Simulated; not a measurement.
Computed with DFT PBE, scalar-relativistic, plane waves, PAW. All cells share a 420 eV cutoff and Γ-centred k meshes spaced at most about 0.3 Å⁻¹ (2π included). No spin polarisation.

All energies are static (0 K, no zero-point motion).

Question: Which of these relaxed structures of AgSn₂SeI₃ is the lowest in energy?
A.

```
Ag Sn Se I
1.0
     4.47209    0.00000    0.00000
    -0.10017    7.50808    0.00000
    -1.95313   -0.12569    8.07139
Ag Sn Se I
1 2 1 3
Direct
  0.88843 0.05804 0.09465
  0.30169 0.06795 0.61664
  0.43827 0.52337 0.88998
  0.79013 0.24113 0.82322
  0.94132 0.68867 0.14965
  0.47814 0.19471 0.30614
  0.66202 0.72614 0.61972
```

B.

```
Ag Sn Se I
1.0
    -3.07785    3.07785    6.59781
     3.07785   -3.07785    6.59781
     3.07785    3.07785   -6.59781
Ag Sn Se I
1 2 1 3
Direct
  0.06639 0.06639 0.00000
  0.35667 0.85667 0.50000
  0.85667 0.35667 0.50000
  0.87006 0.87006 0.00000
  0.63254 0.13254 0.50000
  0.13254 0.63254 0.50000
  0.40056 0.40056 0.00000
```

C.

```
Ag Sn Se I
1.0
     4.02369    0.00000    0.00000
     0.00000    5.19211    6.12497
     0.00000   -5.19211    6.12497
Ag Sn Se I
1 2 1 3
Cartesian
  0.0000 0.0000 12.2461
  2.0118 -2.0866 8.7956
  2.0118 2.0866 8.7956
  0.0000 0.0000 9.6854
  0.0000 0.0000 2.7505
  0.0000 -1.9916 6.4257
  0.0000 1.9916 6.4257
```

Answer: A. The next of these, B, lies 49 meV/atom higher. Forms: A P1; B I4mm; C Amm2. Counting I or Se atoms around Ag and Sn (for each partner element, those within 1.25 times its shortest distance or 1.15 times the sum of covalent radii, where it is the nearest in units of that sum or under 1.3; a plus sign parts groups by distance over the sum of covalent radii): A has Ag 4, Sn 3+1; B has Ag 1+4, Sn 6; C has Ag 2+2, Sn 4+2. Origin: A, invented, then shaken at random and relaxed again; B and C, invented.

These runs have no spin–orbit coupling, which can matter for I. Cells relaxed within their symmetry can be saddle points. Some candidate types were left out of the draw beforehand, so a known form may be missing.
